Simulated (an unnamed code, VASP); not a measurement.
This is a calculation of MnO for the unnamed code.

Contents of input.yaml:

```yaml
crystal:
  lattice:
    - [2.9088671475, 0.0, 0.0]
    - [-1.4544335786, 2.5191528418, 0.0]
    - [0.0, 0.0, 2.838910221]
  atoms:
    - { symbol: Mn, position: [0.0, 0.0, 0.0], spin: 4.0 }
    - { symbol: O, position: [0.6666666667, 0.3333333333, 0.5] }
hamiltonian:
  xc: pbe
  pseudopotentials: { kind: paw }
magnetization:
  spin_polarized: true
kpoints:
  mp_grid: { grid: [10, 10, 9] }
scf:
  occupations: { method: fermi_dirac, width: 0.05 }
output:
  forces: true
  stress: true
  eigenvalues: true
```

Potentials or basis: unnamed-code PAW.

The run is started by

```sh
$ dft run input.yaml --threads 1 --pin off --max-ram 3584MiB --backend cpu --events-out ev --progress --plain --runs-dir out
```

Problem. Translate it to VASP 6.6.1. Potentials there: VASP PAW PBE potentials, release 64 (Mn_pv, O).

Solution. As run (the cutoff follows the program's own potentials):

The input INCAR:

```
SYSTEM = MnO
PREC = Accurate ; ENCUT = 520
EDIFF = 1E-7 ; ISMEAR = -1
SIGMA = 0.05 ; LREAL = .False.
LASPH = .True. ; NELM = 150
ALGO = Normal ; ISIF = 2
LWAVE = .False. ; LCHARG = .False.
ISPIN = 2 ; MAGMOM = 4 0
LORBIT = 11 ; LMAXMIX = 4
GGA = PE ; NBANDS = 20
```

KPOINTS

```
Automatic mesh
0
Gamma
  10 10 9
  0 0 0
```

File POSCAR:

```
MnO
1.0
    2.9088671475      0.0000000000      0.0000000000
   -1.4544335786      2.5191528418      0.0000000000
    0.0000000000      0.0000000000      2.8389102210
Mn O
1 1
Direct
    0.0000000000      0.0000000000      0.0000000000
    0.6666666667      0.3333333333      0.5000000000
```

Potentials or basis: VASP PAW PBE potentials, release 64 (Mn_pv, O).

Command:

```bash
$ cat potpaw_PBE.64/Mn_pv/POTCAR potpaw_PBE.64/O/POTCAR > POTCAR
$ mpirun -np 1 vasp_std > vasp.out
```

Both were run:

|  | VASP | unnamed code | unnamed code less VASP |
| --- | --- | --- | --- |
| gap on the k mesh at the Fermi level (eV) | none | none | - |
| pressure (GPa) | 4.6 | 4.3 | -0.32 |
| largest component of the traceless stress (GPa) | 9.33 | 9.35 | +0.018 |
| net moment per atom (μB) | 2.25 | 2.25 | 0.000 |
| size of the moment on the site where the two differ most (μB) | 4.09 | 3.80 | -0.289 |

Site moments also hang on the region over which each program counts them. A gap of «none» marks a metal or a gap that the smearing closes. The two sets of potentials don't hold the same shells in valence.

Caveats: a cell with one magnetic atom can't hold antiferromagnetic order, which such compounds often take; semilocal functionals often make such compounds metallic where correlation or magnetic order opens a gap, which also shifts bond lengths; the pressure holds a Pulay correction of +0.6 GPa for the finite cutoff (unnamed code).

Run times:

- unnamed code: 5.8 s of wall time on 1 thread of an Intel Xeon at 2.3 GHz, started by `dft run input.yaml --threads 1 --pin off --max-ram 3584MiB --backend cpu --events-out ev --progress --plain --runs-dir out`.

Each time is that of a single run on a shared host, so it is rough. A time includes anything else that the run computed. The unnamed code was a development build. These times show the scale of the cost.
